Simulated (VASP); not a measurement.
# Pb: training a machine-learned force field on the fly

Pb, Fm-3m (no. 225), 32 atoms in the cell. PBE, on-the-fly training of a machine-learned force field; PAW potentials Pb (PBE set).

Ensemble: NpT.

## Input

INCAR.step1:
```
SYSTEM = Pb
ALGO     = Fast           ! electronic algorithm
EDIFF    = 1E-5           ! SCF threshold, eV
ENCUT    = 260            ! plane-wave cutoff, eV
GGA      = PE             ! functional
IBRION   = 0              ! ionic algorithm
ISIF     = 3              ! what is computed and relaxed
ISMEAR   = -1             ! smearing method
ISYM     = 0            
KPAR     = 4            
LANGEVIN_GAMMA= 10           
LANGEVIN_GAMMA_L= 10           
LASPH    = .True.         ! aspherical terms in the spheres
LCHARG   = .False.        ! write CHGCAR
LREAL    = Auto         
LWAVE    = .False.        ! write WAVECAR
MDALGO   = 3            
ML_LMLFF = .True.       
ML_MODE  = train        
NCORE    = 2            
NELM     = 60             ! most SCF steps
NSW      = 3000           ! ionic steps
PMASS    = 100          
POTIM    = 4.0            ! step
PREC     = Normal         ! precision mode
RANDOM_SEED= 844909 0 0   
SIGMA    = 0.05           ! smearing width, eV
TEBEG    = 162          
TEEND    = 702           
```

INCAR.step2, as INCAR.step1 but for:
```
- NSW = 3000
- TEBEG = 162
- TEEND = 702
+ NSW = 1500
+ TEBEG = 1141
+ TEEND = 1141
```

INCAR.step3, as INCAR.step2 but for:
```
- NSW = 1500
- TEEND = 1141
+ NSW = 3000
+ TEEND = 570
```

INCAR.step4:
```
SYSTEM = Pb
ALGO     = Fast           ! electronic algorithm
EDIFF    = 1E-5           ! SCF threshold, eV
ENCUT    = 260            ! plane-wave cutoff, eV
GGA      = PE             ! functional
ISMEAR   = -1             ! smearing method
ISYM     = 0            
KPAR     = 4            
LASPH    = .True.         ! aspherical terms in the spheres
LCHARG   = .False.        ! write CHGCAR
LREAL    = Auto         
LWAVE    = .False.        ! write WAVECAR
ML_LMLFF = .True.       
ML_MODE  = refit        
NCORE    = 2            
NELM     = 60             ! most SCF steps
PREC     = Normal         ! precision mode
SIGMA    = 0.05           ! smearing width, eV
```

KPOINTS:
```
k-points
0
Monkhorst-Pack
  2 2 2
```

ICONST:
```
LA 1 2 0
LA 1 3 0
LA 2 3 0
LR 1 0
LR 2 0
LR 3 0
S 1 0 0 0 0 0 0
S 0 1 0 0 0 0 0
S 0 0 1 0 0 0 0
S 0 0 0 1 -1 0 0
S 0 0 0 1 0 -1 0
```

POSCAR.step1:
```
Pb
1.0
    9.9000800000      0.0000000000      0.0000000000
    0.0000000000      9.9000800000      0.0000000000
    0.0000000000      0.0000000000      9.9000800000
Pb
32
Direct
    0.0000000000      0.0000000000      0.0000000000
    0.0000000000      0.0000000000      0.5000000000
    0.0000000000      0.5000000000      0.0000000000
    0.0000000000      0.5000000000      0.5000000000
    0.5000000000      0.0000000000      0.0000000000
    0.5000000000      0.0000000000      0.5000000000
    0.5000000000      0.5000000000      0.0000000000
    0.5000000000      0.5000000000      0.5000000000
    0.0000000000      0.2500000000      0.2500000000
    0.0000000000      0.2500000000      0.7500000000
    0.0000000000      0.7500000000      0.2500000000
    0.0000000000      0.7500000000      0.7500000000
    0.5000000000      0.2500000000      0.2500000000
    0.5000000000      0.2500000000      0.7500000000
    0.5000000000      0.7500000000      0.2500000000
    0.5000000000      0.7500000000      0.7500000000
    0.2500000000      0.0000000000      0.2500000000
    0.2500000000      0.0000000000      0.7500000000
    0.2500000000      0.5000000000      0.2500000000
    0.2500000000      0.5000000000      0.7500000000
    0.7500000000      0.0000000000      0.2500000000
    0.7500000000      0.0000000000      0.7500000000
    0.7500000000      0.5000000000      0.2500000000
    0.7500000000      0.5000000000      0.7500000000
    0.2500000000      0.2500000000      0.0000000000
    0.2500000000      0.2500000000      0.5000000000
    0.2500000000      0.7500000000      0.0000000000
    0.2500000000      0.7500000000      0.5000000000
    0.7500000000      0.2500000000      0.0000000000
    0.7500000000      0.2500000000      0.5000000000
    0.7500000000      0.7500000000      0.0000000000
    0.7500000000      0.7500000000      0.5000000000
```

Commands (each step's output is kept before the next begins):
```
cat potpaw_PBE.64/Pb/POTCAR > POTCAR
cp INCAR.step1 INCAR
cp POSCAR.step1 POSCAR
mpirun -np 8 vasp_std > vasp.out
cp ML_ABN ../ML_AB1
cp ML_ABN ML_AB
cp INCAR.step2 INCAR
mpirun -np 8 vasp_std > vasp.out
cp ML_ABN ../ML_AB1
cp CONTCAR POSCAR
cp ML_ABN ML_AB
cp INCAR.step3 INCAR
mpirun -np 8 vasp_std > vasp.out
cp ML_ABN ../ML_AB1
cp ML_FFN ../ML_FFB
cp ML_ABN ML_AB
cp INCAR.step4 INCAR
mpirun -np 8 vasp_std > vasp.out
cp ML_FFN ../ML_FF
```

## Result

- Force error on the training data (eV/Å): 0.0520
- Energy error on the training data (eV/atom): 0.00537
- Steps with first-principles forces: 306
- Steps in all: 7500

Stages of the training:

| From (K) | To (K) | Steps | With first-principles forces | Force error (eV/Å) |
|---|---|---|---|---|
| 162 | 702 | 3000 | 182 | 0.0502 |
| 1141 | 1141 | 1500 | 60 | 0.0511 |
| 1141 | 570 | 3000 | 64 | 0.0526 |

ICONST holds the cell's shape from the second stage on; the first runs without it.

The force field was trained in 7500 steps, 306 of them with a first-principles calculation.

VASP 6.6.1 took 2487 s on 8 cores (Intel Xeon 6975P-C (Granite Rapids)), a shared host.
